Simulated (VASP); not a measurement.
# H2Se in VASP: further runs

The runs below take H2Se through single point, molecular dynamics, with PBE.

Everything below comes from runs of VASP 6.6.1. Logs are shortened: lines on timing, memory, paths and dates and some standing lists are left out, and cuts for length are marked.

## 1. The structure

The cell holds a slab with vacuum, 9 atoms: a = 4.167 Å, b = 4.290 Å, c = 20.077 Å, α = 90.00°, β = 90.00°, γ = 60.17°.

The cell was built by a generator and needn't be a form met in nature.

## 2. Single point, PBE

Contents of INCAR:

```
PREC = Accurate ; ENCUT = 520
EDIFF = 1E-6 ; ISMEAR = -1
SIGMA = 0.05 ; LREAL = F
LASPH = T ; NELM = 100
ALGO = Normal ; ISIF = 2
LWAVE = F ; LCHARG = T
GGA = PE ; LELF = T
LVHAR = T ; NBANDS = 22
```

Contents of KPOINTS:

```
Automatic mesh
0
Gamma
  4 4 1
```

Contents of POSCAR:

```
H2Se
1.0
   -4.1670210000      0.0000000000      0.0000000000
   -2.1342800000      3.7218810000      0.0000000000
    0.0000000000      0.0000000000    -20.0772140000
H Se
6 3
Direct
    0.8228230029      0.7442000429      0.9577468766
    0.5682179041      0.0235606673      0.7574549935
    0.9526981506      0.0673696983      0.5863513733
    0.8504414757      0.9062777665      0.8691992325
    0.5608639599      0.5359620579      0.7241908165
    0.6468369203      0.1869285987      0.5277225217
    0.6878647110      0.7889833125      0.8439240624
    0.3703577282      0.4063045003      0.6800448010
    0.9267606062      0.0899123320      0.4952557163
```

Potentials or basis: VASP PAW PBE potentials, release 64 (H, Se).

The run is started by

```console
$ cat potpaw_PBE.64/H/POTCAR potpaw_PBE.64/Se/POTCAR > POTCAR
$ mpirun -np 1 vasp_std > vasp.out
```

OUTCAR:

```text
PREC = Accurate
   ENCUT = 520
   EDIFF = 1E-6
   ISMEAR = -1
   LREAL = F
   LASPH = T
   NELM = 100
   ISIF = 2
   GGA = PE

 ion  position               nearest neighbor table
   1  0.823  0.744  0.958-
   2  0.568  0.024  0.757-
   3  0.953  0.067  0.586-   9 1.83
   4  0.850  0.906  0.869-   7 1.14
   5  0.561  0.536  0.724-   8 1.47
   6  0.647  0.187  0.528-   9 1.21
   7  0.688  0.789  0.844-   4 1.14
   8  0.370  0.406  0.680-   5 1.47
   9  0.927  0.090  0.495-   6 1.21   3 1.83

  LATTYP: Found a simple monoclinic cell.
 ALAT       =     4.1670210000
 B/A-ratio  =     4.8181216269
 C/A-ratio  =     1.0177068552
 COS(beta)  =    -0.4793289478

  Lattice vectors:

 A1 = (  -4.1670210000,   0.0000000000,   0.0000000000)
 A2 = (   0.0000000000,   0.0000000000,  20.0772140000)
 A3 = (   2.0327410000,   3.7218810000,   0.0000000000)

Analysis of symmetry for initial positions (statically):
=====================================================================
 Subroutine PRICEL returns:
 Original cell was already a primitive cell.

 Routine SETGRP: Setting up the symmetry group for a
 simple monoclinic supercell.

 Subroutine GETGRP returns: Found  1 space group operations
 (whereof  1 operations were pure point group operations)
 out of a pool of  4 trial point group operations.

The static configuration has the point symmetry C_1 .

Analysis of symmetry for dynamics (positions and initial velocities):
=====================================================================
 Subroutine PRICEL returns:
 Original cell was already a primitive cell.

 Routine SETGRP: Setting up the symmetry group for a
 simple monoclinic supercell.

 Subroutine GETGRP returns: Found  1 space group operations
 (whereof  1 operations were pure point group operations)
 out of a pool of  4 trial point group operations.

The dynamic configuration has the point symmetry C_1 .

 Subroutine INISYM returns: Found  1 space group operations
 (whereof  1 operations are pure point group operations),
 and found     1 'primitive' translations

----------------------------------------------------------------------------------------

                                     Primitive cell

  volume of cell :     311.3806

  direct lattice vectors                    reciprocal lattice vectors
    -4.167021000  0.000000000  0.000000000    -0.239979592 -0.137614191  0.000000000
    -2.134280000  3.721881000  0.000000000     0.000000000  0.268681347  0.000000000
     0.000000000  0.000000000-20.077214000     0.000000000  0.000000000 -0.049807707

  length of vectors
     4.167021000  4.290401997 20.077214000     0.276636712  0.268681347  0.049807707

  position of ions in fractional coordinates (direct lattice)
     0.822823003  0.744200043  0.957746877
     0.568217904  0.023560667  0.757454993
     0.952698151  0.067369698  0.586351373
     0.850441476  0.906277766  0.869199233
     0.560863960  0.535962058  0.724190816
     0.646836920  0.186928599  0.527722522
     0.687864711  0.788983313  0.843924062
     0.370357728  0.406304500  0.680044801
     0.926760606  0.089912332  0.495255716

  ion indices of the primitive-cell ions
   primitive index   ion index
                 1           1
                 2           2
                 3           3
                 4           4
                 5           5
                 6           6
                 7           7
                 8           8
                 9           9

----------------------------------------------------------------------------------------

 KPOINTS: Automatic mesh

Automatic generation of k-mesh.
 Grid dimensions read from file:
 generate k-points for:    4    4    1

 Generating k-lattice:

  Cartesian coordinates                     Fractional coordinates (reciprocal lattice)
    -0.059994898 -0.034403548  0.000000000     0.250000000  0.000000000  0.000000000
     0.000000000  0.067170337  0.000000000     0.000000000  0.250000000  0.000000000
     0.000000000  0.000000000 -0.049807707     0.000000000  0.000000000  1.000000000

  Length of vectors
     0.069159178  0.067170337  0.049807707

  Shift w.r.t. Gamma in fractional coordinates (k-lattice)
     0.000000000  0.000000000  0.000000000

 Subroutine IBZKPT returns following result:
 ===========================================

 Found     10 irreducible k-points:

 Following reciprocal coordinates:
            Coordinates               Weight
  0.000000  0.000000  0.000000      1.000000
  0.250000  0.000000  0.000000      2.000000
  0.500000  0.000000  0.000000      1.000000
  0.000000  0.250000  0.000000      2.000000
  0.250000  0.250000  0.000000      2.000000
  0.500000  0.250000  0.000000      2.000000
 -0.250000  0.250000  0.000000      2.000000
  0.000000  0.500000  0.000000      1.000000
  0.250000  0.500000  0.000000      2.000000
  0.500000  0.500000  0.000000      1.000000
[... 38 lines left out ...]
     AMIX_MAG =   1.60;   BMIX_MAG =  1.00
  volume/ion in A,a.u.               =      34.60       233.48
  Fermi-wavevector in a.u.,A,eV,Ry     =   0.696704  1.316579  6.604212  0.485396
  Thomas-Fermi vector in A             =   1.779828
   LORBIT       =      0    0 simple, 1 ext, 2 COOP (PROOUT), +10 PAW based schemes
   GGA     = PE    functional components
   LHFCALC =     F    Hartree Fock is set to
   AEXX    =    0.0000 exact exchange contribution
   IVDW    =     0    specifies the selected vdW correction
   LEPSILON=     F    determine dielectric tensor
   LRPA    =     F    only Hartree local field effects (RPA)
 non-spin polarized calculation
  energy-cutoff  :      520.00
  volume of cell :      311.38
 maximum number of plane-waves:      8414
 NGX is ok and might be reduce to    32
   NGX = 15   NGY = 15   NGZ = 75

 number of electron      23.9999999 magnetization

 Free energy of the ion-electron system (eV)
  ---------------------------------------------------
  ext. energy  EPLUGINS =         0.00000000
  ---------------------------------------------------
  free energy    TOTEN  =       -22.36182893 eV

  energy without entropy =      -22.32218258  energy(sigma->0) =      -22.34200575

 E-fermi :  -3.1276     XC(G=0):  -4.3029

 val. band max:       -3.1330860034   @ k =   0.0000   0.0000   0.0000
 cond. band min:      -3.1082290717   @ k =   0.0000   0.5000   0.0000
 fundamental gap:      0.0248569317
 Fermi energy:        -3.1276496109

 k-point     1 :       0.0000    0.0000    0.0000
  band No.  band energies     occupation
      1     -17.1169      2.00000
      2     -16.7475      2.00000
      3     -15.7767      2.00000
      4      -8.6737      2.00000
      5      -7.8451      2.00000
      6      -6.9323      2.00000
[... 14 lines left out ...]
     21       4.3032      0.00000
     22       4.5202      0.00000

 k-point     2 :       0.2500    0.0000    0.0000
  band No.  band energies     occupation
      1     -17.0269      2.00000
      2     -16.6451      2.00000
      3     -15.6608      2.00000
      4      -8.6910      2.00000
      5      -7.9356      2.00000
      6      -7.1577      2.00000
[... 14 lines left out ...]
     21       3.6494      0.00000
     22       3.9996      0.00000

 k-point     3 :       0.5000    0.0000    0.0000
  band No.  band energies     occupation
      1     -16.9332      2.00000
      2     -16.5370      2.00000
      3     -15.5375      2.00000
      4      -8.7634      2.00000
      5      -8.1449      2.00000
      6      -7.3755      2.00000
[... 14 lines left out ...]
     21       4.0157      0.00000
     22       4.7064      0.00000
[... 126 lines left out ...]
 k-point     9 :       0.2500    0.5000    0.0000
  band No.  band energies     occupation
      1     -16.9380      2.00000
      2     -16.5841      2.00000
      3     -15.5347      2.00000
      4      -8.7977      2.00000
      5      -7.8662      2.00000
      6      -7.3335      2.00000
[... 14 lines left out ...]
     21       4.2312      0.00000
     22       4.4782      0.00000

 k-point    10 :       0.5000    0.5000    0.0000
  band No.  band energies     occupation
      1     -16.9157      2.00000
      2     -16.5672      2.00000
      3     -15.5073      2.00000
      4      -8.9760      2.00000
      5      -7.9795      2.00000
      6      -7.6026      2.00000
[... 14 lines left out ...]
     21       3.8392      0.00000
     22       4.6546      0.00000

------------------------ aborting loop because EDIFF is reached ----------------------------------------

  FORCE on cell =-STRESS in cart. coord.  units (eV):
  Direction    XX          YY          ZZ          XY          YZ          ZX
  --------------------------------------------------------------------------------------
  -------------------------------------------------------------------------------------
  Total       21.0905249      2.4587588     -5.4125250     -3.2145609     -7.4301371      0.9498600
  in kB      108.5191419     12.6512922    -27.8495948    -16.5401946    -38.2310114      4.8874077
  external PRESSURE =      31.1069464 kB  Pullay stress =       0.0000000 kB

 VOLUME and BASIS-vectors are now :
 -----------------------------------------------------------------------------
  energy-cutoff  :      520.00
  volume of cell :      311.38
      direct lattice vectors                 reciprocal lattice vectors
    -4.167021000  0.000000000  0.000000000    -0.239979592 -0.137614191  0.000000000
    -2.134280000  3.721881000  0.000000000     0.000000000  0.268681347  0.000000000
     0.000000000  0.000000000-20.077214000     0.000000000  0.000000000 -0.049807707

 POSITION                                       TOTAL-FORCE (eV/Angst)
 -----------------------------------------------------------------------------------
     -5.01705      2.76982    -19.22889         0.741837      0.030696      1.401967
     -2.41806      0.08769    -15.20759         0.090614      0.937352      0.232799
     -4.11370      0.25074    -11.77230        -0.579691     -0.130782      2.162174
     -5.47806      3.37306    -17.45110       -13.382639      6.430325     -6.108995
     -3.48102      1.99479    -14.53973        -0.272337      0.202495      0.053008
     -3.09434      0.69573    -10.59520         9.112460      3.496205     -4.558518
     -4.55026      2.93650    -16.94364        12.606942     -6.258238      5.714082
     -2.41046      1.51222    -13.65340         0.075655     -1.408910     -1.150893
     -4.05373      0.33464     -9.94336        -8.392841     -3.299142      2.254376
 -----------------------------------------------------------------------------------
    total drift:                               -0.000072      0.000120     -0.000248

  FREE ENERGIE OF THE ION-ELECTRON SYSTEM (eV)
  ---------------------------------------------------
  free  energy   TOTEN  =       -22.3618289316 eV

  energy  without entropy=      -22.3221825769  energy(sigma->0) =      -22.34200575
```

Wall time 93 s (1 thread of AMD EPYC 9R45 (Zen 5), shared host); peak memory 0.35 GiB.

What came out:

```
Free energy            : -22.3618 eV
Largest force          : 16.055 eV/Å
Band gap on the k mesh : none (metal or under the smearing width)
```

Forces on the atoms (eV/Å):
```
H     0.742   0.031   1.402
H     0.091   0.937   0.233
H    -0.580  -0.131   2.162
H   -13.383   6.430  -6.109
H    -0.272   0.202   0.053
H     9.112   3.496  -4.559
Se   12.607  -6.258   5.714
Se    0.076  -1.409  -1.151
Se   -8.393  -3.299   2.254
```

Levels at points of the mesh, in eV from the Fermi level:
| k point | band 9 | band 10 | band 11 | band 12 | band 13 | band 14 | band 15 | band 16 |
| --- | --- | --- | --- | --- | --- | --- | --- | --- |
| (0.00, 0.00, 0.00) | -1.67 | -0.27 | -0.01 | 0.10 | 0.16 | 2.37 | 3.76 | 4.64 |
| (0.50, 0.00, 0.00) | -1.81 | -1.47 | -0.95 | -0.36 | 0.14 | 2.42 | 3.86 | 4.94 |
| (0.00, 0.50, 0.00) | -1.91 | -1.30 | -1.26 | -0.49 | 0.02 | 2.54 | 3.69 | 4.65 |
| (0.50, 0.50, 0.00) | -1.66 | -0.90 | -0.71 | -0.32 | 0.08 | 2.45 | 3.80 | 4.43 |

Caveat: the k mesh is coarse (spacing up to 0.43 Å⁻¹), so the values aren't converged.

## 3. Single point, PBE

Contents of INCAR:

```
SYSTEM = H2Se
PREC = Accurate ; ENCUT = 520
EDIFF = 1E-7 ; ISMEAR = -1
SIGMA = 0.05 ; LREAL = .FALSE.
LASPH = .TRUE. ; NELM = 100
ALGO = Normal ; ISIF = 2
LWAVE = .FALSE. ; LCHARG = .FALSE.
GGA = PE ; NBANDS = 22
```

Contents of KPOINTS:

```
Automatic mesh
0
G
  4 4 1
  0 0 0
```

Contents of POSCAR:

```
H2Se
1.0
   -4.1670210000      0.0000000000      0.0000000000
   -2.1342800000      3.7218810000      0.0000000000
    0.0000000000      0.0000000000    -20.0772140000
H Se
6 3
Direct
    0.8405157275      0.8031159513      0.9023412312
    0.6599496283      0.8983957305      0.6919486937
    0.9273391162      0.0241437058      0.5889383856
    0.0127869720      0.1500292460      0.8780519548
    0.6972329087      0.3937331688      0.7644903322
    0.2752049270      0.2019038223      0.5249068920
    0.6731410781      0.7951777609      0.8451202941
    0.3806396076      0.4052241326      0.6825169568
    0.9310599389      0.0847085116      0.4925062312
```

Potentials or basis: VASP PAW PBE potentials, release 64 (H, Se).

The run is started by

```console
$ cat potpaw_PBE.64/H/POTCAR potpaw_PBE.64/Se/POTCAR > POTCAR
$ mpirun -np 1 vasp_std > vasp.out
```

It took 75 s on 1 thread of AMD EPYC 9R45 (Zen 5), shared host; peak memory 0.35 GiB.

Results (log left out):

```
Free energy            : -24.0860 eV
Largest force          : 4.906 eV/Å
Band gap on the k mesh : 0.22 eV, indirect (least direct gap 0.24 eV)
```

Forces on the atoms (eV/Å):
```
H   -1.795 -0.096 -3.296
H    0.167  2.665  0.360
H    0.174  0.411  2.800
H   -0.708  0.196  0.903
H    1.572  0.267  1.897
H    2.433 -0.478  1.354
Se   2.624 -0.217  2.517
Se  -1.947 -2.959 -2.331
Se  -2.521  0.210 -4.204
```

Levels at points of the mesh, in eV from the valence-band top:
| k point | band 9 | band 10 | band 11 | band 12 | band 13 | band 14 | band 15 | band 16 |
| --- | --- | --- | --- | --- | --- | --- | --- | --- |
| (0.00, 0.00, 0.00) | -1.37 | -0.64 | -0.25 | -0.02 | 0.22 | 1.04 | 1.66 | 1.95 |
| (0.50, 0.00, 0.00) | -2.15 | -1.08 | -0.89 | -0.53 | 0.98 | 1.67 | 1.97 | 3.18 |
| (0.00, 0.50, 0.00) | -2.35 | -1.11 | -0.83 | -0.40 | 0.99 | 1.52 | 2.05 | 2.61 |
| (0.50, 0.50, 0.00) | -2.45 | -0.99 | -0.84 | -0.21 | 0.96 | 1.64 | 1.97 | 3.07 |

Caveat: the k mesh is coarse (spacing up to 0.43 Å⁻¹), so the values aren't converged.

## 4. Single point, PBE

Contents of INCAR:

```
PREC = Accurate ; ENCUT = 520
EDIFF = 1E-6 ; ISMEAR = -1
SIGMA = 0.05 ; LREAL = False
LASPH = True ; NELM = 100
ALGO = Normal ; ISIF = 2
LWAVE = False ; LCHARG = False
GGA = PE ; NBANDS = 22
```

Contents of KPOINTS:

```
Automatic mesh
0
Gamma
  4 4 1
```

Contents of POSCAR:

```
H2Se
1.0
   -4.1670210000      0.0000000000      0.0000000000
   -2.1342800000      3.7218810000      0.0000000000
    0.0000000000      0.0000000000    -20.0772140000
H Se
6 3
Direct
    0.9928123568      0.8193878310      0.9286047855
    0.5307879933      0.2249026769      0.6084197240
    0.9235127556      0.9906872358      0.5802493314
    0.1982194292      0.4171624509      0.8455458511
    0.6347229198      0.3398018368      0.7547441094
    0.0333944693      0.4985852584      0.5247912385
    0.6563243867      0.8012526462      0.8457132050
    0.3965806061      0.3973987884      0.6859310261
    0.9332067106      0.0760026986      0.4898818631
```

The run is started by

```console
$ cat potpaw_PBE.64/H/POTCAR potpaw_PBE.64/Se/POTCAR > POTCAR
$ mpirun -np 1 vasp_std > vasp.out
```

Run time: 69 s. Hardware: 1 thread of AMD EPYC 9R45 (Zen 5), shared host; peak memory 0.35 GiB.

Results (log left out):

| Property | Result |
| --- | --- |
| Free energy | -23.5596 eV |
| Largest force | 4.024 eV/Å |
| Band gap on the k mesh | none (metal or under the smearing width) |

Forces on the atoms (eV/Å):
```
H    1.802  0.083  2.008
H   -1.019 -0.015 -1.829
H   -0.053  0.626  2.615
H    1.291  1.018  0.342
H    0.200 -0.500  1.908
H    0.920 -1.264  1.106
Se  -3.113 -1.092 -2.304
Se   0.696  0.454 -0.081
Se  -0.725  0.689 -3.765
```

Levels at points of the mesh, in eV from the Fermi level:
```tsv
k point	band 8	band 9	band 10	band 11	band 12	band 13	band 14	band 15	band 16	band 17
(0.00, 0.00, 0.00)	-1.48	-1.18	-0.52	-0.10	0.08	0.27	0.33	0.91	1.89	3.41
(0.50, 0.00, 0.00)	-2.29	-1.97	-1.16	-0.89	-0.32	0.04	0.76	1.96	2.28	3.82
(0.00, 0.50, 0.00)	-2.75	-2.11	-0.91	-0.73	-0.50	1.01	1.97	2.19	3.46	3.76
(0.50, 0.50, 0.00)	-2.19	-1.82	-1.33	-0.86	-0.57	-0.05	1.06	1.73	2.88	3.41
```

Caveat: the k mesh is coarse (spacing up to 0.43 Å⁻¹), so the values aren't converged.

## 5. Molecular dynamics, PBE

Contents of INCAR:

```
PREC = Accurate ; ENCUT = 520
EDIFF = 1E-5 ; ISMEAR = -1
SIGMA = 0.05 ; LREAL = F
LASPH = T ; NELM = 100
ALGO = Normal ; ISIF = 2
LWAVE = F ; LCHARG = T
GGA = PE ; IBRION = 0
NSW = 40 ; POTIM = 0.5
TEBEG = 2000.0 ; TEEND = 2000.0
ISYM = 0 ; NELMIN = 4
RANDOM_SEED = 215310 0 0 ; MDALGO = 1
ANDERSEN_PROB = 0.0
```

KPOINTS is that of step 4.

Contents of POSCAR:

```
H2Se
1.0
   -4.1670210000      0.0000000000      0.0000000000
   -2.1342800000      3.7218810000      0.0000000000
    0.0000000000      0.0000000000    -20.0772140000
H Se
6 3
Direct
    0.7392190000      0.6638710000      0.9830110000
    0.3651470000      0.3463000000      0.7965350000
    0.0992440000      0.0245180000      0.6341160000
    0.1177900000      0.9776570000      0.8849250000
    0.6093240000      0.7242310000      0.7230040000
    0.3610050000      0.3766570000      0.5498940000
    0.6970850000      0.7803830000      0.8423150000
    0.3603510000      0.4029690000      0.6777670000
    0.9289530000      0.0935650000      0.4972430000
```

The run is started by

```console
$ cat potpaw_PBE.64/H/POTCAR potpaw_PBE.64/Se/POTCAR > POTCAR
$ mpirun -np 1 vasp_std > vasp.out
```

It took 12 min on 1 thread of AMD EPYC 9R45 (Zen 5), shared host; peak memory 0.47 GiB.

The path:
```csv
step,potential energy change (eV),largest force (eV/Å),pressure (GPa),volume (Å³),temperature (K)
1,0.0000,2.2563,-6.26,311.38,1968
2,0.0458,2.2145,-6.25,311.38,1923
3,0.0616,2.1857,-6.24,311.38,1908
4,0.0494,2.1700,-6.24,311.38,1920
5,0.0104,2.1676,-6.22,311.38,1957
6,-0.0547,2.1787,-6.20,311.38,2020
7,-0.1461,2.2039,-6.18,311.38,2109
8,-0.2648,2.2446,-6.15,311.38,2224
9,-0.4124,2.3011,-6.12,311.38,2367
10,-0.5916,2.3734,-6.07,311.38,2540
11,-0.8054,2.4608,-6.02,311.38,2747
12,-1.0577,2.5606,-5.94,311.38,2991
13,-1.3520,2.6686,-5.85,311.38,3276
14,-1.6912,2.7755,-5.72,311.38,3604
15,-2.0761,2.8675,-5.57,311.38,3976
16,-2.5028,2.9193,-5.35,311.38,4388
17,-2.9601,2.8950,-5.07,311.38,4828
18,-3.4246,2.7341,-4.66,311.38,5274
19,-3.8563,2.3465,-4.13,311.38,5687
20,-4.1969,2.3999,-3.43,311.38,6011
21,-4.3771,3.6611,-2.52,311.38,6179
22,-4.3407,5.7287,-1.41,311.38,6142
23,-4.0891,7.6477,-0.19,311.38,5902
24,-3.7327,8.7959,0.99,311.38,5570
25,-3.5042,12.2103,1.91,311.38,5364
26,-3.6587,13.9573,2.38,311.38,5516
27,-4.2417,13.0347,2.38,311.38,6060
28,-4.9595,9.9458,2.11,311.38,6727
29,-5.4043,6.5931,1.84,311.38,7147
30,-5.4093,10.0536,1.68,311.38,7166
31,-5.1607,12.6272,1.54,311.38,6950
32,-4.9947,13.1617,1.26,311.38,6802
33,-5.0842,11.4491,0.70,311.38,6884
34,-5.3416,8.4206,-0.07,311.38,7123
35,-5.5918,5.3105,-0.93,311.38,7360
36,-5.7349,3.6804,-1.74,311.38,7500
37,-5.7590,2.8182,-2.44,311.38,7526
38,-5.6922,2.7286,-2.98,311.38,7465
39,-5.5695,2.6257,-3.36,311.38,7348
40,-5.4210,2.5297,-3.57,311.38,7207
```

Caveat: the k mesh is coarse (spacing up to 0.43 Å⁻¹), so the values aren't converged.
